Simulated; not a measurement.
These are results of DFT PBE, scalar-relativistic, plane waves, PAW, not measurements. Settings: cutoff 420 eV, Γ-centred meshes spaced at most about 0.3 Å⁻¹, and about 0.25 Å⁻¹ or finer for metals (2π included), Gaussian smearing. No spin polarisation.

Each guess is relaxed in cell and atoms at zero pressure, on a coarse mesh first where it starts far from rest and then on a converged one. The steps can't lower the symmetry of the start, but it can rise. Energies are static (0 K, no zero-point motion).

Two unrelaxed guesses for Hf2Ge3:

A.

```
Hf Ge
1.0
     6.04878    0.00000    0.00000
     0.00000    6.04878    0.00000
     0.00000    0.00000    6.04878
Hf Ge
4 6
Cartesian
  1.5122 1.5122 1.5122
  1.5122 4.5366 4.5366
  4.5366 4.5366 1.5122
  4.5366 1.5122 4.5366
  0.0000 3.0244 3.0244
  0.0000 3.0244 0.0000
  3.0244 0.0000 3.0244
  0.0000 0.0000 3.0244
  3.0244 0.0000 0.0000
  3.0244 3.0244 0.0000
```

B.

```
Hf Ge
1.0
     4.54955    0.00000    0.00000
    -2.27477    3.94002    0.00000
     0.00000    0.00000    5.39888
Hf Ge
2 3
Direct
  0.00000 0.00000 0.73887
  0.00000 0.00000 0.26113
  0.50000 0.00000 0.50000
  0.00000 0.50000 0.50000
  0.50000 0.50000 0.50000
```

Question: Where do they end, and which end is lower?

Answer: A ends lower, by 0.45 eV/atom. A: Pn-3m at 22.1 Å³/atom → Pn-3m at 24.8 Å³/atom; B: P6/mmm at 19.4 Å³/atom → P6/mmm at 27.3 Å³/atom. Counting Ge atoms around Hf (those within 1.25 times the shortest such distance or 1.15 times the sum of covalent radii, 1.27 where that leaves under three), the end of A and the end of B both have Hf 6. The end of B holds Ge–Ge nets (shortest 2.63 Å); in the end of A the shortest Ge–Ge distance is 3.14 Å. End of A. Conventional cell: a = 6.283 Å. Around Hf lie 6 Ge at 2.72 Å; Ge is surrounded by 4 Hf at 2.72 Å and 4 Ge at 3.14 Å. End of B. Conventional cell: a = 5.267 Å, c = 5.672 Å. Hf is surrounded by 1 Hf at 2.66 Å, 6 Ge at 2.95 Å and 1 Hf at 3.01 Å; Ge is surrounded by 4 Ge at 2.63 Å and 4 Hf at 2.95 Å.

Ends held by symmetry can be saddle points. Neither end is the lowest form computed: that has space group Pmmn (No. 59) and lies 0.75 eV/atom below the better end. Even the lowest of the cells shown lies +0.22 eV/atom against the elements. Spin–orbit coupling, which can matter for Hf, is left out. Some candidate types were left out of the draw beforehand, so a known form may be missing.
